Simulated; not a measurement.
Trial structure of BeI2, not yet relaxed:

Only a and b repeat, and vacuum parts the sheet from its images along c.

```
CELL_PARAMETERS angstrom
3.51610 0.00000 0.00000
-1.75805 3.04503 0.00000
0.00000 0.00000 23.00000
ATOMIC_POSITIONS crystal
Be 0.00000 0.00000 0.36544
Be 0.33333 0.66667 0.63456
I 0.66667 0.33333 0.42565
I 0.33333 0.66667 0.30522
I 0.00000 0.00000 0.69478
I 0.66667 0.33333 0.57435
```

Theory: DFT PBE+D3(BJ), scalar-relativistic, plane waves, PAW. Settings: cutoff 420 eV, Γ-centred mesh 6×6×1 on the computed 6-atom cell, Gaussian smearing of 0.10 eV; no spin polarisation.

Energies over the elements count from the elements' standard structures at the same level, with no fitted energy shifts.

**Question.** What does a single point on this coarse mesh give?

**Answer.** The largest force is 2.05 eV/Å, and the energy is +0.03 eV/atom against the elements. The shortest distance is 2.46 Å.

**Question.** Is it a good guess?

**Answer.** A rough one: relaxing gains about 0.27 eV/atom in 11 ionic steps and ends at −0.241 eV/atom on the finer mesh. The symmetry stays p-3m1 (No. 72). The area per atom grows by 16.5 %, from 1.8 to 2.1 Å². The shortest distance goes from 2.46 Å (Be–I) to 2.66 Å (Be–I). In-plane cell: a = 3.795 Å, b = 3.795 Å, γ = 120.0°, thickness 10.20 Å between the outermost nuclei. Be at height 1.51 Å has 6 I at 2.66 Å; I at height 3.02 Å has 3 Be at 2.66 Å; I at height 0.00 Å has 3 Be at 2.66 Å.

The last run used a 12×12×1 mesh for its 6-atom cell and Gaussian smearing of 0.02 eV. These runs have no spin–orbit coupling, which can matter for I. The relaxation can't lower the symmetry of the start, and the grade says only how near the guess is to its own end. Symmetry constrained the relaxation, so the result can be a saddle point.

Wall times with 6 atoms in the input, where recorded: PBE+D3(BJ) single point, 20 s; PBE+D3(BJ) cell relaxation (2 runs), 2.8 to 5.1 min each. They ran on one thread of Intel Xeon at 2.5 GHz (Skylake/Cascade Lake). Launch command: `dft run input.yaml --threads 1 --pin off --max-ram 2560MiB --backend cpu --events-out ev --progress --plain --runs-dir out`. The times give a sense of scale, and aren't a controlled comparison. The hosts were shared with other jobs. The program was a development build.
